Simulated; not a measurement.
This MgSe5 structure is the end of a relaxation. The cell was found from a structure generator's guess, not taken from experiment.

The calculation used DFT PBE, scalar-relativistic, plane waves, PAW. Cutoff 420 eV, Γ-centred mesh, Gaussian smearing, no spin polarisation.

```yaml
crystal:
  lattice:
    - [3.88105, 0.00000, 0.00000]
    - [-1.94052, 3.36109, 0.00000]
    - [0.00000, 0.00000, 10.72485]
  atoms:
    - { symbol: Mg, position: [0.33333, 0.66667, 0.50000] }
    - { symbol: Se, position: [0.00000, 0.00000, 0.00000] }
    - { symbol: Se, position: [0.33333, 0.66667, 0.83798] }
    - { symbol: Se, position: [0.33333, 0.66667, 0.16202] }
    - { symbol: Se, position: [0.66667, 0.33333, 0.36658] }
    - { symbol: Se, position: [0.66667, 0.33333, 0.63342] }
```

Energies over the elements count from the elements' standard structures at the same level, with no fitted energy shifts.

Problem. What space group does it have?

Solution. P-6m2 (No. 187). Conventional cell: a = 3.881 Å, c = 10.725 Å. Mg is surrounded by 6 Se at 2.66 Å; around Se on a site of symmetry -6m2 lie 6 Se at 2.84 Å; Se on a site of symmetry 3m has 3 Se at 2.84 Å and 3 Se at 3.14 Å; around Se on a second site of symmetry 3m lie 3 Mg at 2.66 Å, 1 Se at 2.86 Å and 3 Se at 3.14 Å.

Problem. How far does it lie from the elements in energy?

Solution. −0.05 eV/atom.

Problem. Is it a metal?

Solution. Yes, bands cross the Fermi level on the 12×12×4 mesh.

The last run used a 12×12×4 mesh (in the run's order of axes) for its 6-atom cell and Gaussian smearing of 0.10 eV. Weakly bound directions are ill-defined at this level, which has no dispersion term. The reference form of Se is held partly by dispersion forces, which this level lacks. A structure relaxed within its symmetry needn't be a true minimum. Another cell of MgSe5 relaxed alike, in R32, lies 62 meV/atom lower, so this cell isn't the stable form at this level.

Wall times with 6 atoms in the input, where recorded: PBE single point, 14 s; PBE cell relaxation (3 runs), 45 s to 7.4 min each. They ran on one thread of Intel Xeon at 2.7 GHz. Launch command: `dft run input.yaml --threads 1 --pin off --max-ram 2560MiB --backend cpu --events-out ev --progress --plain --runs-dir out`. Each time covers all that its run computed. The hosts were shared, and the program was a development build.
